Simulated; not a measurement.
Level of theory: DFT PBE, scalar-relativistic, plane waves, PAW. All cells share a 420 eV cutoff and Γ-centred k meshes spaced at most about 0.3 Å⁻¹ (about 0.25 or finer for metals, 2π included). Spin is collinear in cells that carry moments; the others ran without spin or lost their moments.

These are static total energies at zero pressure.

Compare these two cells of Rb2BrF3, each relaxed at this level.

1. (parallel moments up to 0.2 μB)

```yaml
crystal:
  lattice:
    - [-1.98460, 2.15659, 8.33991]
    - [1.98460, -2.15659, 8.33991]
    - [1.98460, 2.15659, -8.33991]
  atoms:
    - { symbol: Rb, position: [0.15773, 0.65773, 0.50000] }
    - { symbol: Rb, position: [0.84227, 0.34227, 0.50000] }
    - { symbol: Br, position: [0.50000, 0.00000, 0.50000] }
    - { symbol: F, position: [0.32402, 0.82402, 0.50000] }
    - { symbol: F, position: [0.67598, 0.17598, 0.50000] }
    - { symbol: F, position: [0.00000, 0.00000, 0.00000] }
```

2. (no moments)

```yaml
crystal:
  lattice:
    - [3.74247, 0.00000, 0.00000]
    - [0.00000, 4.12450, 0.00000]
    - [0.00000, 0.00000, 9.83554]
  atoms:
    - { symbol: Rb, position: [0.00000, 0.50000, 0.89059] }
    - { symbol: Rb, position: [0.00000, 0.00000, 0.56497] }
    - { symbol: Br, position: [0.50000, 0.50000, 0.24754] }
    - { symbol: F, position: [0.50000, 0.00000, 0.89615] }
    - { symbol: F, position: [0.50000, 0.00000, 0.28412] }
    - { symbol: F, position: [0.50000, 0.50000, 0.61664] }
```

Problem. Which is lower in energy, and by how much?

Solution. Cell 1 is lower, by 27 meV/atom. Cell 1 has space group Immm (No. 71), 23.8 Å³/atom and no gap on its mesh; cell 2 has space group Pmm2 (No. 25), 25.3 Å³/atom and no gap. Counting Br or F atoms around Rb (for each partner element, those within 1.25 times its shortest distance or 1.15 times the sum of covalent radii, where it is the nearest in units of that sum or under 1.3; a plus sign parts groups by distance over the sum of covalent radii; a slash parts the counts of unlike sites), cell 1 has Rb 11 and cell 2 has Rb 4+4/4+6. Their magnetic states differ too, which can make part of the margin. The denser one is the lower, and pressure would at first widen the difference. In cell 1, around Rb lie 1 F at 2.77 Å, 4 F at 2.95 Å, 2 F at 3.30 Å and 4 Br at 3.94 Å; Br has 2 F at 2.16 Å and 2 F at 2.94 Å; around F on a site of symmetry mm2 lie 1 Rb at 2.77 Å, 1 Br at 2.94 Å and 4 Rb at 2.95 Å; 1 more site not described. In cell 2, around Rb on its first site lie 4 F at 2.79 Å, 2 F at 3.28 Å, 4 Rb at 3.74–3.81 Å and 2 Br at 3.98 Å; Br has 2 F at 2.09 Å; around F on its first site lie 4 Rb at 2.79 Å; 3 more sites not described. Both come from invented guesses.

For metals, differences of a few meV/atom aren't resolved. A magnetic state wasn't ruled out in cells without spin, among them Pmm2. The magnetic state reached may not be the lowest. Cells relaxed within their symmetry can be saddle points. Some candidate types were left out of the draw beforehand, so a known form may be missing.
